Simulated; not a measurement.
System: CsCu4S3, a cell derived from the structure in space group 123 by a strain and random displacements, 8 atoms in the cell.

```
Cs Cu S
1.0
     3.94528   -0.00201    0.02458
    -0.00201    3.82844   -0.01993
     0.06000   -0.04864    9.34888
Cs Cu S
1 4 3
Direct
  0.61405 0.07522 0.01741
  0.12071 0.07809 0.65832
  0.09943 0.06658 0.35635
  0.63269 0.57383 0.36176
  0.60495 0.58321 0.65712
  0.10130 0.56700 0.23722
  0.12759 0.55805 0.76786
  0.60141 0.09955 0.51532
```

The calculation used PBE, plane waves, PAW datasets (generated soft set 1).

Cutoff 420 eV; k-mesh 3×3×1 Γ-centred; Fermi–Dirac smearing of 0.15 eV; no spin polarisation; no spin–orbit coupling.

As given, the pressure is 9.78 GPa.

| atom | Fx (eV/Å) | Fy (eV/Å) | Fz (eV/Å) |
| --- | --- | --- | --- |
| Cs1 | -0.022 | -0.057 | -0.298 |
| Cu2 | -0.317 | -1.143 | -0.563 |
| Cu3 | 0.179 | 0.071 | 0.383 |
| Cu4 | -0.856 | 0.127 | 0.185 |
| Cu5 | 0.989 | 0.370 | -0.152 |
| S6 | 0.878 | 0.025 | -0.903 |
| S7 | -1.039 | 1.220 | 2.232 |
| S8 | 0.187 | -0.613 | -0.884 |

The cell is scaled to 98 % of its volume at fixed fractional coordinates. What happens?

The pressure rises by 2.26 GPa to 12.04 GPa, a clamped-ion bulk modulus of about 112 GPa at this volume, and the free energy changes by +24.0 meV/atom.

```tsv
atom	Fx (eV/Å)	Fy (eV/Å)	Fz (eV/Å)
Cs1	-0.024	-0.062	-0.324
Cu2	-0.358	-1.227	-0.622
Cu3	0.201	0.080	0.445
Cu4	-0.946	0.148	0.206
Cu5	1.076	0.412	-0.163
S6	0.962	0.019	-1.128
S7	-1.118	1.297	2.527
S8	0.206	-0.667	-0.941
```

The stress includes the program's correction for the finite plane-wave basis.

The k-mesh is coarse, so these values belong to this mesh and can lie far from the converged ones.
